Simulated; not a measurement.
Input

```yaml
crystal:
  lattice:
    - [0.0, 4.7623829212, 4.7623829212]
    - [4.7623829212, 0.0, 4.7623829212]
    - [4.7623829212, 4.7623829212, 0.0]
  atoms:
    - { symbol: Hg, position: [0.125, 0.125, 0.125] }
    - { symbol: Hg, position: [0.875, 0.875, 0.875] }
hamiltonian:
  xc: blyp
  pseudopotentials:
    kind: paw
    paw:
      Hg: "pseudopotentials/Hg.paw"
basis:
  ecutwfc: 420
  fft_grid_basis: typed
kpoints:
  mp_grid: { grid: [7, 7, 7], shift: [0, 0, 0] }
magnetization:
  spin_polarized: false
scf:
  occupations: { method: fermi_dirac, width: 0.1 }
  lower_state_search: "off"
output:
  stress: true
```

Output

```
Engine: dft, aarch64-unknown-linux-gnu
Pseudopotentials: kind: paw
Pseudopotential: Hg, paw, valence charge 20, recommended cutoff 420 eV (normal) 
Functional definition: BLYP
  parameter beta = 0.0042
  parameter a = 0.04918
  parameter b = 0.132
  parameter c = 0.2533
  parameter d = 0.349
  exchange = b88_x(beta = beta)
  correlation = lyp_c(a = a, b = b, c = c, d = d)
Crystal: 2 atoms, lattice volume = 216.024 Å³
Basis set: ecut = 420 eV, 4279 PW (Γ), exchange–correlation on 96×96×96 points (8 copies of the dense FFT grid, shifted against one another)
Bands: 24, of which v1, the nominal top of the filled ones, is band 20 counted from 1 (19 counted from 0)
Symmetry: 48 space group operations
Space group: Fd-3m (ITA 227), of the structure as read, at distance tolerance 6.0e-5 Å
k-points: 20 of 343
Non-local potential: Hg, projectors of the file, l = 0: 3, l = 1: 2, l = 2: 2, l = 3: 1
PAW form: soft (Blöchl's): semilocal exchange-correlation on the pseudo side does not see the compensation charge
PAW frozen core: Hg, regenerated for the run's functional, and the local potential with it (the file was generated under x = pbe(κ = 0.804, μ = 0.2195149727645171), c = pbe(β = 0.06672455060314922))
PAW one-centre angular grid: Hg, 590 points (default); XC on 64 Gauss nodes
Initial density: superposition of atomic densities (neutral atoms: chi_scale 0, normalization atom), corrected by the library's trained network
Initial wavefunctions: pseudopotential atomic-orbital guess
Functional: x = b88, c = lyp
SCF iter   1: F=—  HF=-27682.330380 eV  |F-HF|=—  |Δ(HF+E_count)|=         —  Δρ=2.21e-3  dr2=1.13e-2  ethr=1.77e-3  ⟨swp⟩=6.0  Hψ=1986  notcnv=0
SCF iter   2: F=—  HF=-27682.328098 eV  |F-HF|=—  |Δ(HF+E_count)|=   2.28e-3  Δρ=5.79e-4  dr2=4.46e-4  ethr=2.82e-5  ⟨swp⟩=2.0  Hψ=928  notcnv=0
SCF iter   3: F=—  HF=-27682.328297 eV  |F-HF|=—  |Δ(HF+E_count)|=   1.99e-4  Δρ=2.54e-4  dr2=7.58e-5  ethr=1.11e-6  ⟨swp⟩=2.0  Hψ=717  notcnv=0
SCF iter   4: F=—  HF=-27682.328356 eV  |F-HF|=—  |Δ(HF+E_count)|=   5.95e-5  Δρ=3.70e-5  dr2=3.91e-6  ethr=1.90e-7  ⟨swp⟩=2.0  Hψ=720  notcnv=0
SCF iter   5: F=—  HF=-27682.328364 eV  |F-HF|=—  |Δ(HF+E_count)|=   7.37e-6  Δρ=1.51e-5  dr2=3.70e-7  ethr=9.77e-9  ⟨swp⟩=2.0  Hψ=720  notcnv=0
SCF iter   6: F=-27682.328364 eV  HF=-27682.328364 eV  |F-HF|=6.80e-9  |Δ(HF+E_count)|=   1.44e-8  Δρ=9.28e-7  dr2=2.51e-9  ethr=2.50e-10  ⟨swp⟩=4.3  Hψ=1605  notcnv=0
SCF 1 converged in 6 iterations: F = -27682.328364 eV  dr2 = 2.51e-9
SCF converged after 6 iterations
Free energy (F): -27682.328364 eV
Harris-Foulkes:  -27682.328364 eV  (|F-HF|=6.80e-9)
Internal energy: -27682.328364 eV  (E = F + TS)
E sigma→0 (E₀):  -27682.328364 eV
Entropy (-TS):   -0.000000 eV (-0.000 meV/atom)
Fermi energy:    0.073488 eV
--- Per-component energies (eV) ---
  E_band       = -1323.743969
  E_kinetic    = 1210.019662
  E_local      = -9500.992435  (includes V_loc(G=0)·N_el)
  E_nonlocal   = 139.602217
  E_hartree    = 4113.762495
  E_xc         = -434.490544
  E_vxc        = -514.485038  (∫ρ·V_xc dr)
  E_paw        = -19953.003815  (= ΣΔE_a)
  E_vpaw       = -885.418618  (= ΣTr[D̂ρ^β])
  E_aug_tail   = 0.001787  (compensation charges beyond the density's cutoff)
  E_ewald      = -3257.528149
  E_core_change = 0.300419  (= ΣΔE_core)
  E_smearing   = -0.000000  (= −TS)
  E_closure    = -0.000000  (closes the sum)
  Σ components = -27682.328364   (vs F -27682.328364, Δ=0.00e0)
--- Stress (GPa, compression-positive) ---
        0.036188      -0.000000      -0.000000
        0.000000       0.036188       0.000000
        0.000000       0.000000       0.036188
  P = ⅓ Tr σ = 0.0362 GPa (0.362 kbar)
```

Timing: the BLYP equation of state behind this (2 atoms in its input) took 3.3 s on 2 threads (processor not recorded). The program was a development build.
